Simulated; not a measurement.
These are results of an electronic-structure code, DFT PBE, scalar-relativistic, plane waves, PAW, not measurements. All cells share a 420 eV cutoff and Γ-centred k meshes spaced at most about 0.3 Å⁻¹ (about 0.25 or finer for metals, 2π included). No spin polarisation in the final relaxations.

These are static total energies at zero pressure. All come from trial cells, and lower structures may exist.

Question: Which of these relaxed structures of AlIn2Sb3 is the lowest in energy?
A.

```
Al In Sb
1.0
     4.56212    0.00000    0.00000
     0.00000    4.56212    0.00000
     0.00000    0.00000   10.27825
Al In Sb
1 2 3
Direct
  0.50000 0.50000 0.57555
  0.00000 0.00000 0.36495
  0.50000 0.50000 0.97024
  0.50000 0.00000 0.73529
  0.00000 0.50000 0.73529
  0.50000 0.50000 0.31955
```

B.

```
Al In Sb
1.0
     6.32917    0.00000    0.00000
    -3.16459    5.48122    0.00000
     0.00000    0.00000    5.35602
Al In Sb
1 2 3
Cartesian
  0.0000 0.0000 2.6780
  0.0000 3.6541 2.6780
  3.1646 1.8271 2.6780
  1.5823 2.7406 0.0000
  3.1646 0.0000 0.0000
  -1.5823 2.7406 0.0000
```

C.

```
Al In Sb
1.0
     5.40553    0.00000    0.00000
    -2.70277    4.68133    0.00000
     0.00000    0.00000    6.31307
Al In Sb
1 2 3
Cartesian
  0.0000 0.0000 0.0000
  2.7028 1.5604 1.5538
  2.7028 1.5604 4.7592
  0.0000 0.0000 3.1565
  0.0000 3.1209 0.0000
  0.0000 3.1209 3.1565
```

D.

```
Al In Sb
1.0
     3.31243    1.91243    4.42855
    -3.31243    1.91243    4.42855
     0.00000   -3.82486    4.42855
Al In Sb
1 2 3
Direct
  0.00000 0.00000 0.00000
  0.62267 0.62267 0.62267
  0.37733 0.37733 0.37733
  0.00000 0.50000 0.00000
  0.50000 0.00000 0.00000
  0.00000 0.00000 0.50000
```

Answer: C. It has space group P-6m2 (No. 187); the next, D, with space group R-3m (No. 166), lies 26 meV/atom higher. Counting Sb atoms around Al and In (those within 1.25 times the shortest such distance or 1.15 times the sum of covalent radii, 1.27 where that leaves under three; the shortest distance is added where it exceeds 1.18 times the sum of covalent radii), the lowest has Al 5 from 3.1 Å, In 9 from 3.5 Å and the next has Al 6, In 9 from 3.4 Å. Even the lowest lies +0.11 eV/atom against the elements.

Spin–orbit coupling, which can matter for Sb, is left out. Cells relaxed within their symmetry can be saddle points. Some types were kept out of the candidates beforehand, so the set may lack a known form.

Run times: 4 of the runs behind this (PBE cell relaxation; inputs of 6 atoms) took 3.4 to 10 min of wall time each, on one thread of Intel Xeon at 2.5 GHz (Skylake/Cascade Lake). Launch command: `dft run input.yaml --threads 1 --pin off --max-ram 2560MiB --backend cpu --events-out ev --progress --plain --runs-dir out`. The hosts were shared with other jobs. The program was a development build.
